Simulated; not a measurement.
Input

```yaml
crystal:
  lattice:
    - [0.0, 5.2144892299, 5.2144892299]
    - [5.2144892299, 0.0, 5.2144892299]
    - [5.2144892299, 5.2144892299, 0.0]
  atoms:
    - { symbol: Rb, position: [0.125, 0.125, 0.125] }
    - { symbol: Rb, position: [0.875, 0.875, 0.875] }
hamiltonian:
  xc: r2scan
  pseudopotentials:
    kind: paw
    paw:
      Rb: "pseudopotentials/Rb.paw"
basis:
  ecutwfc: 500
  fft_grid_basis: typed
kpoints:
  mp_grid: { grid: [6, 6, 6], shift: [0, 0, 0] }
magnetization:
  spin_polarized: false
scf:
  occupations: { method: fermi_dirac, width: 0.1 }
  lower_state_search: "off"
output:
  stress: true
```

Terminal output

```
Engine: dft, x86_64-unknown-linux-gnu
Pseudopotentials: kind: paw
Pseudopotential: Rb, paw, valence charge 9, recommended cutoff 500 eV (meta_gga) 
Functional definition: r2SCAN
  parameter k0 = 0.174
  parameter k1 = 0.065
  parameter a1 = 4.9479
  exchange = r2scan_x(k0 = k0, k1 = k1, a1 = a1)
  correlation = r2scan_c
Crystal: 2 atoms, lattice volume = 283.573 Å³
Basis set: ecut = 500 eV, 7239 PW (Γ), exchange–correlation on 216×216×216 points (64 copies of the dense FFT grid, shifted against one another)
Bands: 13, of which v1, the nominal top of the filled ones, is band 9 counted from 1 (8 counted from 0)
Symmetry: 48 space group operations
Space group: Fd-3m (ITA 227), of the structure as read, at distance tolerance 6.6e-5 Å
k-points: 16 of 216
Non-local potential: Rb, projectors of the file, l = 0: 3, l = 1: 2, l = 2: 2
PAW form: soft (Blöchl's): semilocal exchange-correlation on the pseudo side does not see the compensation charge
PAW frozen core: Rb, regenerated for the run's functional (the file was generated under x = pbe(κ = 0.804, μ = 0.2195149727645171), c = pbe(β = 0.06672455060314922))
PAW one-centre angular grid: Rb, 302 points (default); XC on 160 Gauss nodes
Initial density: superposition of atomic densities (neutral atoms: chi_scale 0, normalization atom), corrected by the library's trained network
Initial wavefunctions: pseudopotential atomic-orbital guess
Functional: x = r2scan, c = r2scan; τ floored in thin density (d = 2e-4 eV/Å³)
SCF iter   1: F=-6555.403262 eV  HF=-6555.393366 eV  |F-HF|=9.90e-3  |Δ(HF+E_count)|=         —  Δρ=1.84e-3  dr2=1.26e-2  dr2_τ=1.13e-3  ethr=1.77e-3  ⟨swp⟩=7.3  Hψ=1400  notcnv=0
SCF iter   2: F=-6555.404705 eV  HF=-6555.400873 eV  |F-HF|=3.83e-3  |Δ(HF+E_count)|=   7.51e-3  Δρ=1.27e-3  dr2=7.00e-3  dr2_τ=1.45e-4  ethr=6.98e-5  ⟨swp⟩=2.9  Hψ=610  notcnv=0
SCF iter   3: F=-6555.405453 eV  HF=-6555.404307 eV  |F-HF|=1.15e-3  |Δ(HF+E_count)|=   3.43e-3  Δρ=5.03e-4  dr2=1.93e-3  dr2_τ=2.25e-4  ethr=3.89e-5  ⟨swp⟩=2.9  Hψ=427  notcnv=0
SCF iter   4: F=-6555.405874 eV  HF=-6555.405462 eV  |F-HF|=4.12e-4  |Δ(HF+E_count)|=   1.15e-3  Δρ=2.57e-4  dr2=8.73e-4  dr2_τ=1.50e-5  ethr=1.07e-5  ⟨swp⟩=2.0  Hψ=293  notcnv=0
SCF iter   5: F=-6555.406139 eV  HF=-6555.406013 eV  |F-HF|=1.25e-4  |Δ(HF+E_count)|=   5.52e-4  Δρ=2.50e-4  dr2=1.29e-4  dr2_τ=6.29e-5  ethr=4.85e-6  ⟨swp⟩=2.7  Hψ=376  notcnv=0
SCF iter   6: F=-6555.406208 eV  HF=-6555.406200 eV  |F-HF|=7.87e-6  |Δ(HF+E_count)|=   1.87e-4  Δρ=5.35e-5  dr2=7.04e-6  dr2_τ=4.13e-6  ethr=7.18e-7  ⟨swp⟩=2.0  Hψ=400  notcnv=0
SCF iter   7: F=-6555.406179 eV  HF=-6555.406178 eV  |F-HF|=4.55e-7  |Δ(HF+E_count)|=   2.21e-5  Δρ=5.45e-6  dr2=1.03e-7  dr2_τ=3.24e-8  ethr=3.91e-8  ⟨swp⟩=2.1  Hψ=347  notcnv=0
SCF iter   8: F=-6555.406179 eV  HF=-6555.406179 eV  |F-HF|=4.35e-8  |Δ(HF+E_count)|=   5.71e-7  Δρ=1.63e-6  dr2=8.95e-9  dr2_τ=4.76e-10  ethr=5.56e-10  ⟨swp⟩=5.7  Hψ=760  notcnv=0
SCF 1 converged in 8 iterations: F = -6555.406179 eV  dr2 = 8.95e-9
SCF converged after 8 iterations
Free energy (F): -6555.406179 eV
Harris-Foulkes:  -6555.406179 eV  (|F-HF|=4.35e-8)
Internal energy: -6555.348631 eV  (E = F + TS)
E sigma→0 (E₀):  -6555.377405 eV
Entropy (-TS):   -0.057548 eV (-28.774 meV/atom)
Fermi energy:    0.582582 eV
--- Per-component energies (eV) ---
  E_band       = -282.960787
  E_kinetic    = 381.427839
  E_local      = -1674.145302  (includes V_loc(G=0)·N_el)
  E_nonlocal   = 345.238749
  E_hartree    = 509.634401
  E_xc         = -245.088710
  E_vxc        = -296.339458  (∫ρ·V_xc dr)
  E_paw        = -5269.665185  (= ΣΔE_a)
  E_vpaw       = -75.061777  (= ΣTr[D̂ρ^β])
  E_aug_tail   = -0.000001  (compensation charges beyond the density's cutoff)
  E_vtau       = 16.652578  (kinetic-family band-sum trace: ∫τ·v_τ [+ j·A + Jᵃ·Aᵃ] dr)
  E_ewald      = -602.456566
  E_core_change = -0.293855  (= ΣΔE_core)
  E_smearing   = -0.057548  (= −TS)
  E_closure    = 0.000000  (closes the sum)
  Σ components = -6555.406179   (vs F -6555.406179, Δ=0.00e0)
--- Stress (GPa, compression-positive) ---
        0.001105      -0.000000      -0.000000
       -0.000000       0.001105      -0.000000
        0.000000       0.000000       0.001105
  P = ⅓ Tr σ = 0.0011 GPa (0.011 kbar)
```

Launched by

```sh
dft run input.yaml --threads 1 --pin off --max-ram 3584MiB --backend cpu --events-out ev --progress --plain --runs-dir out
```

On 1 thread of Intel(R) Xeon(R) Platinum 8259CL CPU @ 2.50GHz (Skylake/Cascade Lake) (shared host) this took about 16 s of wall time and 16 s of CPU time.
